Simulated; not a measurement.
**RbSiH₂: reading a single point**

```
CELL_PARAMETERS angstrom
7.27419 -0.00117 -0.00682
-0.00070 4.32862 -0.00277
-0.00874 -0.00590 9.22389
ATOMIC_POSITIONS crystal
Rb 0.38637 0.26179 0.16750
Rb 0.10555 0.73047 0.67355
Rb 0.89013 0.24785 0.32456
Rb 0.61124 0.76272 0.83310
Si 0.43895 0.25772 0.52602
Si 0.05641 0.75421 0.03326
Si 0.93100 0.24742 0.95857
Si 0.56939 0.75163 0.47500
H 0.20785 0.24672 0.48839
H 0.28169 0.76224 0.98335
H 0.70898 0.22470 0.02288
H 0.78127 0.75156 0.52097
H 0.11607 0.75354 0.20120
H 0.40176 0.23958 0.69454
H 0.60123 0.75510 0.29550
H 0.90874 0.24739 0.78067
```

Single point with PBEsol, no spin polarisation. Cutoff 420 eV, PAW datasets, 3×4×2 (shifted by 0, 0.5, 0.5 steps) k mesh, gaussian filling (width 0.0203 eV).

Problem. Which element gives electrons and which takes them?

Solution. Bader charges in e: Rb +0.67, Si +0.58 to +0.70, H -0.69 to -0.61. In the mean Rb gives up most and H takes most.

Problem. Is it stable against the elements?

Solution. 0.09 eV an atom against the elements' usual phases (free molecules for gases, crystals otherwise, with no correction for O₂ or N₂), so at this geometry it isn't bound against them. Relaxing would lower it.

Problem. What does the stress say?

Solution. The pressure is 0.1 GPa (compression positive), so with the atoms held at these fractions the cell is close to zero pressure; the forces are large, so a full relaxation may end otherwise. The principal stresses -3.9, -1.7, 5.8 GPa differ, so its shape would change too.

Problem. Where is the largest force?

Solution. The largest is on H11: 1.42 eV/Å, components (1.27, 0.16, -0.62). It makes 7° with the line to a nearest neighbour, Si7 at 1.72 Å, pointing towards it.

Problem. Metal or insulator?

Solution. It is a metal, with about 7.5 states/eV a cell as the mean within 0.25 eV of the Fermi level, mostly Si p (38 %), H s (17 %) and Rb s (16 %).

Origin: a known structure type with other elements, at an estimated volume, so it need not be a known compound. Caveats: the k mesh is coarse if the cell is a metal.

Run time: the run behind this (16 atoms in its input) needed 2.2 min of wall time on one thread (processor not recorded). The program was a development build.
